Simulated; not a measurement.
Competing defect configurations in α-quartz SiO2, charge +3

Calculated with an electronic-structure code (density functional theory, PAW, plane waves); no spin–orbit coupling unless a column names it. Supercell Si25O48, charge +3, a = 9.902 Å, b = 9.902 Å, c = 10.886 Å, α = 90.00°, β = 90.00°, γ = 120.00°, the single k point (¼, ¼, ¼) without its symmetry partners. All starts hold the same atoms, so total energies compare directly. Each was relaxed with PBEsol in a fixed cell; other functionals are single points on PBEsol atoms.

Starts (places in fractions of the cell):
- start 1: an added Si started as a split pair with an O atom at (0.427, 0.294, 0.440)
- start 2: an added Si started as a split pair with a Si atom at (0.265, 0.265, 0.500)
- start 3: Si started in the widest void at (0.500, 0.674, 0.583)

Which start is likely to end lowest, and by about how much?

PBEsol: start 2, by 0.19 eV over the next; HSE06: start 2, by 0.06 eV over the next.

```
  start  PBEsol energy above the lowest (eV)  HSE06 energy above the lowest (eV)  moment (μB; PBEsol, HSE06)    nearest atoms at the end (Å)
start 1                                 0.19                                0.06                    1.0; 1.0  O 1.72, O 1.79, O 1.81, O 2.46
start 2                                 0.00                                0.00                    1.0; 1.0  O 1.57, O 1.61, O 1.69, O 1.77
start 3                                 0.26                                0.24                    1.0; 1.0  O 1.86, O 1.86, O 1.94, O 1.95
```

The functionals agree on the lowest. By HSE06 the Boltzmann weight of the second against the lowest is about 0.5 at 1000 K, before site counts and vibrations. In start 1 an atom moved over 1.2 Å, so the end is another structure than the start's name says.

Nearest atoms count from the first placed atom, else from the first vacant site. Each end is a point of small forces, not tested as a minimum, and a lower structure may exist that no start reached.

Run times: 6 timed runs behind this (inputs of 73 atoms) took 21 to 53 s of wall time each (median 35 s), on one NVIDIA GB300 GPU, with 8 threads of Arm Neoverse V2. Among them: PBEsol relaxation, 21 s; HSE06 single point (3 runs), 34 to 37 s each. Launch command: `dft run in.yaml --threads 8 --pin off --max-ram 118750MiB --runs-dir r --events-out ev --progress --plain --backend cuda --devices 0,`. Each time covers all that its run computed. The hosts were shared, and the program was a development build.
